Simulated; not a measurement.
Ta₅Si₃ at a changed volume — coordination and 181Ta quadrupole coupling

Cell: an entry of the Crystallography Open Database (COD), relaxed with PBE at fixed cell and then changed (volume scaled by 0.98, ions relaxed).

```
Ta Si
1.0
    -3.23663    3.23663    5.89666
     3.23663   -3.23663    5.89666
     3.23663    3.23663   -5.89666
Ta Si
10 6
Direct
  0.81507 0.31507 0.82919
  0.31507 0.48588 0.50000
  0.48588 0.98588 0.17081
  0.98588 0.81507 0.50000
  0.68493 0.51412 0.50000
  0.18493 0.68493 0.17081
  0.01412 0.18493 0.50000
  0.51412 0.01412 0.82919
  0.00000 0.00000 0.00000
  0.50000 0.50000 0.00000
  0.25000 0.25000 0.00000
  0.75000 0.75000 0.00000
  0.86993 0.36993 0.23986
  0.36993 0.13007 0.50000
  0.13007 0.63007 0.76014
  0.63007 0.86993 0.50000
```

Sites (sets of like atoms) are named by element and the number of their first atom in this list.

Level of theory: DFT, PBE, plane waves and PAW, scalar-relativistic, 420 eV cutoff, Γ-centred 8×8×8 k-points, Fermi–Dirac smearing 0.05 eV.

Q(181Ta) = 3170 mb.

(1) Order the Ta environments from the weakest to the strongest quadrupole coupling.
A. Ta1: 5 Si at 2.59–2.69 Å, 6 Ta at 2.82–3.17 Å; also 5 Ta at 3.42–3.55 Å
B. Ta9: 6 Si at 2.54–2.95 Å, 8 Ta at 3.00 Å

Answers

(1) A (707 MHz, η = 0.77), B (981 MHz, η = 0.00).

An axis of threefold or higher order runs through Ta9, so V_zz lies along it and η is zero.

The run finds no gap above 0.1 eV (a metal, or nearly one), so the gradients can move by 10 % or more with the k-mesh. Without spin–orbit coupling the gradients at and beside Ta can be off by some per cent, at some sites by more. With these PAW files V_zz is typically within 2 to 3 % of all-electron values, but misses above 10 % occur on Ta. At this changed cell the PBE pressure is 9 GPa.

Cost: the run behind this (16 atoms in its input) needed 79 s of wall time on 4 threads of Intel Xeon Platinum 8488C (Sapphire Rapids), with a peak memory of 1.7 GiB. Command: `dft run input.yaml --threads 4 --pin off --max-ram 8192MiB --backend cpu --events-out ev --progress --plain --runs-dir out`. The host was shared with other jobs. The program was a development build.
